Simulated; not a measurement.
**Core-electron binding energies in CsMgPH₁₂O₁₀**

Cell: a refined structure from the COD, its atoms then relaxed with PBE in this cell; a hole's nearest image is 7.1 Å away.

```cif
data_CsMgPH12O10
_symmetry_space_group_name_H-M 'F-43m'
_symmetry_Int_Tables_number 216
_cell_length_a 10.0308
_cell_length_b 10.0308
_cell_length_c 10.0308
_cell_angle_alpha 90.000
_cell_angle_beta 90.000
_cell_angle_gamma 90.000
loop_
_atom_site_label
_atom_site_type_symbol
_atom_site_symmetry_multiplicity
_atom_site_Wyckoff_symbol
_atom_site_fract_x
_atom_site_fract_y
_atom_site_fract_z
Cs1 Cs 4 c 0.7500 0.2500 0.7500
Mg2 Mg 4 a 0.0000 0.0000 0.0000
H3 H 48 h 0.2632 0.4416 0.5584
P15 P 4 d 0.2500 0.7500 0.2500
O16 O 24 f 0.2072 0.5000 0.5000
O22 O 16 e 0.3398 0.6602 0.3398
```

One atom of each set is listed; the run and its k-mesh use a cell of 25 atoms with edges of 7.09, 7.09, 7.09 Å.

Level of theory: DFT, PBE, plane waves and PAW, scalar-relativistic, 420 eV cutoff, Γ-centred 4×4×4 k-points, fixed occupations.

Each value is a total-energy difference between the cell with one core hole and the ground state (ΔSCF), counted from the top of the valence band. The cell with the hole is spin-polarised, as the shell with the hole is left with one unpaired spin. The periodic images are corrected with the calculated ε∞ = 2.33.

Ground-state potentials at the O nuclei, against atom 22:

```tsv
atom	first shell	ΔV (V)
22	1 P at 1.56 Å; also 3 H at 1.64 Å	0.00
16	2 H at 1.00 Å, 1 Mg at 2.08 Å	0.65
```

**Question.** The potential gives the initial-state shift. What are the full O 1s shifts against atom 22, with the screening of the hole?

**Answer.** atom 16: 1.20 eV (final-state part 0.55 eV).

The program doubts some values: the cell is too small to check the potential alignment. Shifts between sites are good to a few tenths of an eV; absolute PBE values can be off by an eV or more, and the 3d and 4f lines of heavy atoms by several eV. Multiplets, satellites and widths aren't calculated.

Run time: the run behind this (25 atoms in its input) took 4.9 min of wall time on one thread of Arm Neoverse V1. Launch command: `dft run input.yaml --threads 1 --pin off --max-ram 3072MiB --backend cpu --events-out ev --progress --plain --runs-dir out`. The host was shared, and the program was a development build.
